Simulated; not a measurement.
Level of theory: DFT PBE, scalar-relativistic, plane waves, PAW. All cells share a 420 eV cutoff and Γ-centred k meshes spaced about 0.3 Å⁻¹ or finer (0.25 for metals, 2π included). No spin polarisation.

These are static total energies at zero pressure.

Compare these two cells of Sn₂C, each relaxed at this level.

1.

```
CELL_PARAMETERS angstrom
3.56093 0.00000 0.00000
-1.78047 3.08386 0.00000
0.00000 0.00000 5.96429
ATOMIC_POSITIONS crystal
Sn 0.00000 0.00000 0.24654
Sn 0.66667 0.33333 0.75030
C 0.00000 0.00000 0.62137
```

2.

```
CELL_PARAMETERS angstrom
3.48840 0.00000 0.00000
-1.74420 3.02104 0.00000
0.00000 0.00000 11.88582
ATOMIC_POSITIONS crystal
Sn 0.33333 0.66667 0.15562
Sn 0.66667 0.33333 0.84438
Sn 0.66667 0.33333 0.38143
Sn 0.33333 0.66667 0.61857
C 0.00000 0.00000 0.05802
C 0.00000 0.00000 0.94198
```

Task: Which would you expect to be lower, and how large is the difference?

Result: Cell 2 is lower, by 178 meV/atom. Cell 1 has space group P3m1 (No. 156), 21.8 Å³/atom and no gap on its mesh; cell 2 has space group P-3m1 (No. 164), 20.9 Å³/atom and no gap. Counting C atoms around Sn (those within 1.25 times the shortest such distance or 1.15 times the sum of covalent radii; the shortest distance is added where it is long for a bond; a slash parts the counts of unlike sites), cell 1 has Sn 1/3 and cell 2 has Sn 3/3 from 4.3 Å. Cell 2 holds C–C pairs (shortest 1.38 Å); in cell 1 the shortest C–C distance is 3.56 Å. Even the lower one lies +0.60 eV/atom against the reference forms of the elements (uncorrected), so neither is stable at this level. Both come from trial cells of a structure search.

Weakly bound directions are ill-defined at this level, which has no dispersion term (P3m1), and this can change margins and order among such cells. With atoms moved at random, cell 2 went lower on a coarse mesh, which no converged run confirmed. Other cells relaxed within their symmetry can be saddle points.

Wall-clock times, where recorded: PBE cell relaxation (2 runs, 3 to 6 atoms), 99 s to 2.8 min each on one thread; PBE phonon run, 6.3 min on 3 threads. They ran on Intel Xeon Platinum 8259CL (Skylake/Cascade Lake). Launch command of the longest: `dft run input.yaml --threads 3 --pin off --max-ram 7680MiB --backend cpu --events-out ev --progress --plain --runs-dir out`. This isn't a like-for-like benchmark. The hosts were shared, so the times are rough. The program was a development build.
